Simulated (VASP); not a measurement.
TaBr5:

```
CELL_PARAMETERS angstrom
15.36289 -0.26746 0.03249
-3.95654 6.63443 0.00770
0.01948 0.02191 9.07385
ATOMIC_POSITIONS crystal
Ta 0.99306 0.99812 0.00532
Ta 0.50302 0.01214 0.00518
Br 0.35795 0.01762 0.97538
Br 0.84685 0.99489 0.02694
Br 0.98821 0.66545 0.98388
Br 0.49286 0.67956 0.99630
Br 0.15481 0.31736 0.99681
Br 0.66266 0.32549 0.97804
Br 0.00244 0.05287 0.27775
Br 0.49017 0.98397 0.26991
Br 0.99368 0.97827 0.70750
Br 0.49685 0.98284 0.73946
```

The cell was built by a generator and needn't be a form met in nature.

| Quantity | Value |
| --- | --- |
| Program | VASP 6.6.1 |
| Task | relaxation of cell and atoms |
| Functional | PBE |
| Potentials or basis | VASP PAW PBE potentials, release 64 (Ta_pv, Br) |
| Cutoff | 520 eV |
| k mesh | 3 × 3 × 2 |
| Occupations | gaussian, width 0.05 eV |
| Spin | no spin polarisation |

At the start: pressure 1.2 GPa; volume 76.27 Å³/atom.

Question: Where does the relaxation end?

Answer: Over 40 steps the energy falls by 119.1 meV/atom and the volume is 77.64 Å³/atom (+1.8 %); space group P1 (No. 1, to 0.05 Å).

Step by step:
| step | energy change (eV) | largest force (eV/Å) | pressure (GPa) | volume (Å³) |
| --- | --- | --- | --- | --- |
| 1 | 0.0000 | 4.1778 | 1.19 | 915.23 |
| 2 | -0.1148 | 2.9098 | -1.18 | 991.05 |
| 3 | -0.8450 | 1.4606 | -0.36 | 949.34 |
| 4 | -0.8458 | 1.4653 | -0.34 | 948.50 |
| 5 | -1.1208 | 0.8800 | -0.01 | 936.03 |
| 6 | -1.1635 | 1.2521 | 0.20 | 929.35 |
| 7 | -1.3001 | 0.6307 | -0.01 | 933.78 |
| 8 | -1.3006 | 0.5648 | 0.00 | 933.52 |
| 9 | -1.3617 | 0.4577 | -0.06 | 934.73 |
| 10 | -1.3716 | 0.4481 | -0.09 | 935.48 |
| 11 | -1.4049 | 0.3345 | 0.11 | 929.82 |
| 12 | -1.4049 | 0.3340 | 0.11 | 929.83 |
| 13 | -1.4139 | 0.2174 | -0.06 | 935.76 |
| 14 | -1.4148 | 0.1596 | -0.03 | 934.33 |
| 15 | -1.4181 | 0.0823 | 0.02 | 933.42 |
| 16 | -1.4186 | 0.1108 | 0.03 | 932.95 |
| 17 | -1.4206 | 0.0711 | -0.01 | 934.16 |
| 18 | -1.4208 | 0.0862 | -0.02 | 934.71 |
| 19 | -1.4227 | 0.0744 | -0.01 | 934.50 |
| 20 | -1.4230 | 0.0980 | -0.01 | 934.39 |
| 21 | -1.4247 | 0.0704 | 0.01 | 933.85 |
| 22 | -1.4248 | 0.1305 | 0.02 | 933.60 |
| 23 | -1.4256 | 0.1087 | 0.01 | 933.92 |
| 24 | -1.4259 | 0.1074 | 0.00 | 934.42 |
| 25 | -1.4269 | 0.0880 | -0.01 | 934.59 |
| 26 | -1.4271 | 0.1071 | -0.03 | 934.85 |
| 27 | -1.4272 | 0.1054 | -0.03 | 934.77 |
| 28 | -1.4280 | 0.0526 | 0.00 | 933.88 |
| 29 | -1.4281 | 0.0620 | 0.00 | 933.71 |
| 30 | -1.4284 | 0.0568 | 0.00 | 933.53 |
| 31 | -1.4287 | 0.0670 | -0.01 | 932.99 |
| 32 | -1.4287 | 0.0579 | 0.00 | 933.12 |
| 33 | -1.4290 | 0.0463 | -0.02 | 932.93 |
| 34 | -1.4291 | 0.0565 | -0.03 | 932.71 |
| 35 | -1.4293 | 0.0452 | -0.03 | 932.04 |
| 36 | -1.4293 | 0.0877 | 0.03 | 930.07 |
| 37 | -1.4294 | 0.0560 | 0.04 | 930.95 |
| 38 | -1.4294 | 0.0426 | 0.02 | 931.75 |
| 39 | -1.4296 | 0.0306 | -0.01 | 931.72 |
| 40 | -1.4297 | 0.0271 | -0.01 | 931.69 |

Final structure:
```
Ta Br
1.0
    15.66836   -0.13307    0.35865
    -3.97981    6.54134   -0.19540
     0.20145   -0.14090    9.14442
Ta Br
2 10
Direct
  0.99663 0.00169 0.00016
  0.50047 0.99932 0.99349
  0.34877 0.01421 0.99351
  0.83989 0.99809 0.01173
  0.98826 0.67493 0.00219
  0.49374 0.67248 0.99388
  0.15950 0.32344 0.98716
  0.66102 0.32483 0.99334
  0.00355 0.02990 0.27204
  0.49522 0.00582 0.26584
  0.99228 0.98256 0.72819
  0.50322 0.98131 0.72092
```

Timing: the PBE cell relaxation behind this (12 atoms in its input) needed 23 min (wall time) on 4 MPI ranks of Intel Xeon Platinum 8488C (Sapphire Rapids). Command: `mpirun -np 4 vasp_std > vasp.out`. The host was shared with other jobs, which can slow a run.
